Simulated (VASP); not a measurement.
# Cd: relaxed cell and band gap, by functional

Cd, P6_3/mmc (no. 194), 2 atoms in the cell.

| Functional | Volume (Å³/atom) | Change from the starting volume (fraction) | Gap, path and mesh (eV) |
|---|---|---|---|
| TM (libxc) | 20.80 | -0.036 | 0.00 |
| revM06-L (libxc) | 22.44 | 0.040 | 0.00 |
| MN15-L (libxc) | 23.01 | 0.066 | 0.00 |
| PKZB (libxc) | 21.95 | 0.017 | 0.00 |
| r2SCAN (libxc) | 21.88 | 0.014 | 0.00 |

## Input of the first row

INCAR.step1:
```
PREC     = Accurate       # precision mode
ENCUT    = 600            # plane-wave cutoff, eV
EDIFF    = 1E-5           # SCF threshold, eV
ISMEAR   = 1              # smearing method
SIGMA    = 0.1            # smearing width, eV
LREAL    = F              # projectors in reciprocal space
LASPH    = T              # aspherical terms in the spheres
GGA_COMPAT= F            
ALGO     = Normal         # electronic algorithm
NELM     = 150            # most SCF steps
ISIF     = 2              # what is computed and relaxed
LWAVE    = T              # write WAVECAR
LCHARG   = F              # write CHGCAR
GGA      = PE             # functional
KPAR     = 2             
```

INCAR.step2, as INCAR.step1 but for:
```
- EDIFF = 1E-5
- ISIF = 2
- LWAVE = T
- GGA = PE
+ EDIFF = 1E-7
+ ISIF = 3
+ LWAVE = F
+ METAGGA = LIBXC
+ LIBXC1 = MGGA_X_TM
+ LIBXC2 = MGGA_C_TM
+ LMIXTAU = T
+ IBRION = 2
+ EDIFFG = -0.005
+ NSW = 60
+ ISTART = 1
```

INCAR.step3, as INCAR.step2 but for:
```
- NSW = 60
- ISTART = 1
+ NSW = 40
```

INCAR.step4, as INCAR.step3 but for:
```
- ISIF = 3
- IBRION = 2
- EDIFFG = -0.005
- NSW = 40
+ ISIF = 2
+ NBANDS = 19
```

KPOINTS:
```
k-points
0
Gamma
  10 10 5
```

KPOINTS_OPT:
```
path GMKGALHA,LM,KH
8
line-mode
reciprocal
 0.0000000000  0.0000000000  0.0000000000  G
 0.5000000000  0.0000000000  0.0000000000  M

 0.5000000000  0.0000000000  0.0000000000  M
 0.3333333333  0.3333333333  0.0000000000  K

 0.3333333333  0.3333333333  0.0000000000  K
 0.0000000000  0.0000000000  0.0000000000  G

 0.0000000000  0.0000000000  0.0000000000  G
 0.0000000000  0.0000000000  0.5000000000  A

 0.0000000000  0.0000000000  0.5000000000  A
 0.5000000000  0.0000000000  0.5000000000  L

 0.5000000000  0.0000000000  0.5000000000  L
 0.3333333333  0.3333333333  0.5000000000  H

 0.3333333333  0.3333333333  0.5000000000  H
 0.0000000000  0.0000000000  0.5000000000  A

 0.5000000000  0.0000000000  0.5000000000  L
 0.5000000000  0.0000000000  0.0000000000  M

 0.3333333333  0.3333333333  0.0000000000  K
 0.3333333333  0.3333333333  0.5000000000  H
```

POSCAR.step1:
```
Cd
1.0
    2.9788700000      0.0000000000      0.0000000000
   -1.4894350000      2.5797770946      0.0000000000
    0.0000000000      0.0000000000      5.6176500000
Cd
2
Direct
    0.6666666667      0.3333333333      0.7500000000
    0.3333333333      0.6666666667      0.2500000000
```

Commands (each step's output is kept before the next begins):
```
cat potpaw_PBE.64/Cd/POTCAR > POTCAR
cp INCAR.step1 INCAR
cp POSCAR.step1 POSCAR
mpirun -np 2 vasp_std > vasp.out
cp INCAR.step2 INCAR
mpirun -np 2 vasp_std > vasp.out
cp CONTCAR POSCAR
rm WAVECAR CHG
cp INCAR.step3 INCAR
mpirun -np 2 vasp_std > vasp.out
cp CONTCAR POSCAR
rm WAVECAR CHG
cp INCAR.step4 INCAR
mpirun -np 2 vasp_std > vasp.out
```

Changes of the last row against the first:
```
(steps 2 and 3 and 4)
- LIBXC1 = MGGA_X_TM
- LIBXC2 = MGGA_C_TM
+ LIBXC1 = MGGA_X_R2SCAN
+ LIBXC2 = MGGA_C_R2SCAN
```

VASP 6.6.1 took 837 s on 2 cores (Intel Xeon Platinum 8488C (Sapphire Rapids)), a shared host.
